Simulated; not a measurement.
# Polymorphs of CoSiGe₃

Theory: DFT PBE, scalar-relativistic, plane waves, PAW. Settings: cutoff 420 eV, Γ-centred meshes spaced at most about 0.3 Å⁻¹, and about 0.25 Å⁻¹ or finer for metals (2π included), Gaussian smearing. Spin is collinear in cells that carry moments; the others ran without spin or lost their moments.

The zero of energy is the elements' standard structures at the same level; no fitted shifts are applied.

Temperature and zero-point effects are left out. Larger cells and other orderings weren't all tried, so the list isn't exhaustive. Another magnetic order may lie lower.

Invented guesses were relaxed alike, and ends that match in structure, energy and magnetic state were merged. ΔE counts from the first row. Coordination counts Ge or Si atoms around Co (for each partner element, those within 1.25 times its shortest distance or 1.15 times the sum of covalent radii, where it is the nearest in units of that sum or under 1.3; a plus sign parts groups by distance over the sum of covalent radii; the shortest distance is added where it exceeds 1.18 times the sum of covalent radii). The ends were matched against large subsets of the Crystallography Open Database and the Materials Project, so a missing match doesn't prove that a structure is unreported.

```csv
#,reached from,type and space group,atoms,Å³/atom,coordination,ΔE (meV/atom),gap on mesh (eV),moments,in databases
1,Ce3InC type (Pm-3m),"cubic perovskite, Pm-3m (No. 221)",5,18.8,Co 6,0,0.00,none,no match
2,random cell,P4/mmm (No. 123),5,17.4,Co 8,18,0.00,"parallel, 0.8 μB",no match
3,random cell,P6/mmm (No. 191),5,21.1,Co 2+6,123,0.00,none,no match
4,EuBRh3 type (Pm-3m),"cubic perovskite, Pm-3m (No. 221)",5,21.3,Co 12 from 3.4 Å,633,0.00,"parallel, 2.1 μB",no match
```

The lowest: Space group Pm-3m (No. 221), cubic, a = 4.547 Å. Co is surrounded by 6 Ge at 2.27 Å; around Si lie 12 Ge at 3.22 Å; Ge has 2 Co at 2.27 Å, 4 Si at 3.22 Å and 8 Ge at 3.22 Å. Its energy over the elements is +0.43 eV/atom. It can't be a ground state, since the elements alone are lower. An observed structure of this formula, if there is one, may be missing.

```yaml
crystal:
  lattice:
    - [4.54688, 0.00000, 0.00000]
    - [0.00000, 4.54688, 0.00000]
    - [0.00000, 0.00000, 4.54688]
  atoms:
    - { symbol: Co, position: [0.50000, 0.50000, 0.50000] }
    - { symbol: Si, position: [0.00000, 0.00000, 0.00000] }
    - { symbol: Ge, position: [0.50000, 0.50000, 0.00000] }
    - { symbol: Ge, position: [0.00000, 0.50000, 0.50000] }
    - { symbol: Ge, position: [0.50000, 0.00000, 0.50000] }
```

The second: Space group P4/mmm (No. 123), tetragonal, a = 3.369 Å, c = 7.682 Å. Around Si lie 4 Ge at 2.38 Å and 2 Ge at 2.55 Å; Ge on a site of symmetry 4mm is surrounded by 1 Si at 2.55 Å, 1 Ge at 2.59 Å and 4 Co at 2.71 Å; Ge on a site of symmetry 4/mmm is surrounded by 4 Si at 2.38 Å; Co has 8 Ge at 2.71 Å. Counting Ge or Si atoms around Co, the first has Co 6 and the second has Co 8. The second holds Ge–Ge pairs (shortest 2.59 Å); in the first the shortest Ge–Ge distance is 3.22 Å. Cells relaxed within their symmetry can be saddle points.

```yaml
crystal:
  lattice:
    - [3.36887, 0.00000, 0.00000]
    - [0.00000, 3.36887, 0.00000]
    - [0.00000, 0.00000, 7.68200]
  atoms:
    - { symbol: Si, position: [0.50000, 0.50000, 0.00000] }
    - { symbol: Ge, position: [0.50000, 0.50000, 0.33174] }
    - { symbol: Ge, position: [0.50000, 0.50000, 0.66826] }
    - { symbol: Ge, position: [0.00000, 0.00000, 0.00000] }
    - { symbol: Co, position: [0.00000, 0.00000, 0.50000] }
```

Some structure types and database cells were kept out of the candidates from the start, so a known form may be missing.
